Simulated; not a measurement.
# CdTe₂Pb₃: competing structures

Computed with DFT PBE, scalar-relativistic, plane waves, PAW. All cells share a 420 eV cutoff and Γ-centred k meshes spaced at most about 0.3 Å⁻¹ (about 0.25 or finer for metals, 2π included). No spin polarisation.

The zero of energy is the elements' standard structures at the same level; no fitted shifts are applied.

These are static total energies at zero pressure. Only the structures computed here compete, so a lower one can exist. Weakly bound directions are ill-defined at this level, which has no dispersion term (P4mm), and this can change margins and order among such cells. Spin–orbit coupling, which can matter for Pb and Te, is left out. The reference form of Te is held partly by dispersion forces, which this level lacks.

Invented guesses were relaxed alike, and ends that match in structure were merged. ΔE counts from the first row. Coordination counts Te atoms around Cd and Pb (those within 1.25 times the shortest such distance or 1.15 times the sum of covalent radii; a plus sign parts nearer from farther groups; the shortest distance is added where it is long for a bond; a slash parts the counts of unlike sites).

```tsv
#	reached from	type and space group	atoms	Å³/atom	coordination	ΔE (meV/atom)	gap on mesh (eV)
1	a relaxed cell, shaken at random and relaxed again	C2/m (No. 12)	6	33.7	Cd 2+6 from 4.2 Å, Pb 2/5	0	0.00
2	Mn3CoAs2 type (P-4m2)	P-4m2 (No. 115)	6	32.7	Cd 4 from 3.8 Å, Pb 4 from 3.8 Å/5	22	0.00
3	NaLa2Se3 type (P-3m1)	P-3m1 (No. 164)	6	33.7	Cd 6 from 4.8 Å, Pb 3/6	38	0.00
4	Dy2CuAg3 type (P4mm)	P4mm (No. 99)	6	31.6	Cd 4+1 from 3.5 Å, Pb 4/1+4 from 3.4 Å/4+1	86	0.00
5	random cell	P-62m (No. 189)	6	38.5	Cd 12 from 5.0 Å, Pb 4	129	0.00
```

The lowest: Space group C2/m (No. 12), monoclinic, a = 6.488 Å, b = 6.461 Å, c = 9.884 Å, β = 102.4°. Cd has 6 Pb at 3.23–3.24 Å; Te is surrounded by 6 Pb at 3.20–3.32 Å; Pb on a site of symmetry 2/m is surrounded by 4 Cd at 3.23–3.24 Å and 2 Te at 3.32 Å; Pb on a site of symmetry m has 5 Te at 3.20–3.29 Å and 1 Cd at 3.23 Å. Its energy over the elements is −0.17 eV/atom. Whether it is stable depends on the other phases of the system, which aren't compared here. An observed structure of this formula, if there is one, may be missing.

```yaml
crystal:
  lattice:
    - [3.24387, -3.23059, 0.00000]
    - [3.24387, 3.23059, 0.00000]
    - [-2.12509, 0.00000, 9.65328]
  atoms:
    - { symbol: Cd, position: [0.50000, 0.50000, 0.00000] }
    - { symbol: Te, position: [0.20459, 0.20459, 0.33831] }
    - { symbol: Te, position: [0.79541, 0.79541, 0.66168] }
    - { symbol: Pb, position: [0.00000, 0.00000, 0.00000] }
    - { symbol: Pb, position: [0.29162, 0.29162, 0.67195] }
    - { symbol: Pb, position: [0.70838, 0.70838, 0.32805] }
```

The second: Space group P-4m2 (No. 115), tetragonal, a = 4.608 Å, c = 9.229 Å. Around Cd lie 4 Pb at 3.26 Å, 4 Te at 3.77 Å and 4 Pb at 3.78 Å; Te has 5 Pb at 3.25–3.26 Å, 2 Cd at 3.77 Å and 2 Pb at 3.77 Å; around Pb on a site of symmetry -4m2 lie 4 Cd at 3.26 Å, 4 Te at 3.77 Å and 4 Pb at 3.78 Å; Pb on a site of symmetry 2mm is surrounded by 5 Te at 3.25–3.26 Å, 2 Cd at 3.78 Å and 2 Pb at 3.78 Å. Counting Te atoms around Cd and Pb, the first has Cd 2+6 from 4.2 Å, Pb 2/5 and the second has Cd 4 from 3.8 Å, Pb 4 from 3.8 Å/5. Cells relaxed within their symmetry can be saddle points.

```xyz
6
Lattice="4.6083 0.0000 0.0000 0.0000 4.6083 0.0000 0.0000 0.0000 9.2290" Properties=species:S:1:pos:R:3 pbc="T T T"
Cd    2.3042    2.3042    0.0000
Te    2.3042    0.0000    2.9780
Te    0.0000    2.3042    6.2511
Pb    0.0000    0.0000    0.0000
Pb    2.3042    0.0000    6.2297
Pb    0.0000    2.3042    2.9993
```

Some candidate types were left out of the draw beforehand, so a known form may be missing.
